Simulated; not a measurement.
The elements of this relaxed trial crystal are hidden behind letters.

```
lattice vectors (Å)
   0.0000    3.1476    3.1476
   3.1476    0.0000    3.1476
   3.1476    3.1476    0.0000
fractional positions
X 0.7500 0.7500 0.7500
X 0.5000 0.5000 0.5000
Z 0.0000 0.0000 0.0000
Z 0.2500 0.2500 0.2500
```

These are results of DFT PBE, scalar-relativistic, plane waves, PAW, not measurements. Settings of the last relaxation (4-atom cell): 420 eV, 10×10×10 k points, Gaussian smearing of 0.10 eV, no spin polarisation.

```
Space group                                 : Fd-3m (No. 227)
Conventional cell                           : a = 6.295 Å
Volume per atom                             : 15.59 Å³
Density                                     : 11.21 g/cm³
Formation energy                            : +0.16 eV/atom
Gap on the 10×10×10 mesh of the 4-atom cell : 0 eV (a metal)
```

Energies are uncorrected and count from the elements' standard states at the same level.

Q: X is an s-block element of period 3 and Z is a d-block element of period 6. Which elements are they?

A: X = Mg, Z = Re, so the formula is MgRe, here in the NaTl (B32) type. Density times volume gives a mean mass of 11.21 × 15.59/1.6605 = 105.2 u per atom, and this set has 105.3 u. Among the elements that the hints allow, only these give it. Around Mg lie 4 Re at 2.73 Å, 4 Mg at 2.73 Å and 6 Re at 3.15 Å; around Re lie 4 Mg at 2.73 Å, 4 Re at 2.73 Å and 6 Mg at 3.15 Å.

These runs have no spin–orbit coupling, which can matter for Re. A later test with randomly moved atoms came back to the same energy, though modes that don't fit the test's cell weren't probed.

Wall times with 4 atoms in the input, where recorded: PBE single point, 17 s; PBE cell relaxation (2 runs), 49 s to 2.9 min each. They ran on one thread of Intel Xeon at 2.5 GHz (Skylake/Cascade Lake). Launch command: `dft run input.yaml --threads 1 --pin off --max-ram 2560MiB --backend cpu --events-out ev --progress --plain --runs-dir out`. The times give a sense of scale, and aren't a controlled comparison. The hosts were shared, and the program was a development build.
